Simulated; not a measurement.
Levels of theory for ScAlN₂ (ordering on wurtzite)

All numbers come from an electronic-structure code. These are computed values for a spin-unpolarised cell that may be hypothetical; none is a measurement.

Structure: ScAlN₂, ordered on the wurtzite lattice (P3m1) with 4 atoms a cell, at its r2SCAN minimum. It is trigonal, P3m1 (No. 156); a = 3.322 Å, c = 5.167 Å in the conventional setting, 12.35 Å³ an atom. Al is surrounded by 4 N at 1.88–1.98 Å; Sc is surrounded by 4 N at 2.02–2.16 Å; N is surrounded by 1 Al at 1.88 Å and 3 Sc at 2.02 Å; N is surrounded by 3 Al at 1.98 Å and 1 Sc at 2.16 Å.

```cif
data_structure
_symmetry_space_group_name_H-M 'P3m1'
_symmetry_Int_Tables_number 156
_cell_length_a 3.3223
_cell_length_b 3.3223
_cell_length_c 5.1666
_cell_angle_alpha 90.000
_cell_angle_beta 90.000
_cell_angle_gamma 120.000
_cell_volume 49.39
loop_
_atom_site_label
_atom_site_type_symbol
_atom_site_symmetry_multiplicity
_atom_site_Wyckoff_symbol
_atom_site_fract_x
_atom_site_fract_y
_atom_site_fract_z
_atom_site_occupancy
Al1 Al 1 b 0.33333 0.66667 0.99899 1
Sc1 Sc 1 c 0.66667 0.33333 0.48570 1
N1 N 1 b 0.33333 0.66667 0.36206 1
N2 N 1 c 0.66667 0.33333 0.90325 1
```

On this one geometry the levels give:
```csv
level,k mesh,gap (eV),kind,edges,least direct gap (eV),rough cost
PBE,12×12×6,3.21,direct,H,3.21,10 core-seconds
r2SCAN,12×12×6,3.61,direct,H,3.61,21 core-seconds
HSE06,6×6×4,4.47,indirect,H → Γ,4.51,100 core-seconds
PBE0,6×6×4,5.19,indirect,H → Γ,5.24,100 core-seconds
"G0W0@PBE (147 empty bands, 120 eV, 6×6×4)",6×6×4,4.11,–,H → Γ (mesh),–,5 core-minutes
```
PBE: smearing of 0.02 eV; the others have fixed occupations.
Wave cutoffs: 420 eV, 500 eV (r2SCAN).
The G0W0 gap is PBE's gap over the path plus the quasiparticle shift read on the mesh. G0W0 values are finite-basis, finite-mesh values.
Costs come from shared machines and give only the order; PBE's includes the band path. The runs had 2 threads of Arm Neoverse V2 (shared host).

With HSE06 the valence top lies at H and the conduction bottom at Γ, 4.47 eV higher; the smallest vertical gap, at H, is 4.51 eV. The lowest empty level at H lies only 34 meV higher, so the place of the conduction bottom isn't settled. With r2SCAN, at Γ the top three valence levels group as 1+2 from the top, spread over 303 meV.

Set against the finite-basis gap of 4.11 eV from G0W0@PBE (147 empty bands, 120 eV, 6×6×4), the closest functional is HSE06, which differs by +0.36 eV, at about 5 times r2SCAN's rough cost; G0W0 itself took about 16 times r2SCAN's rough cost. The others: r2SCAN -0.50, PBE -0.90, PBE0 +1.08 eV. The yardstick's own error is a tenth of an eV or more. r2SCAN covers 32 % of the step from PBE to HSE06, while HSE06 needs about 5 times r2SCAN's rough cost (on a coarser mesh). Direct and least gap lie within 0.04 eV at some levels, so the kind of gap isn't settled.

r2SCAN (ground state on 9×9×4): ε∞: 5.41 along x and y, 5.35 along z. Born charges, averaged over directions: Al +2.67, Sc +3.17, N -3.09 to -2.75 e.

The splittings at Γ are without spin-orbit coupling, which regroups them where it is of like size.
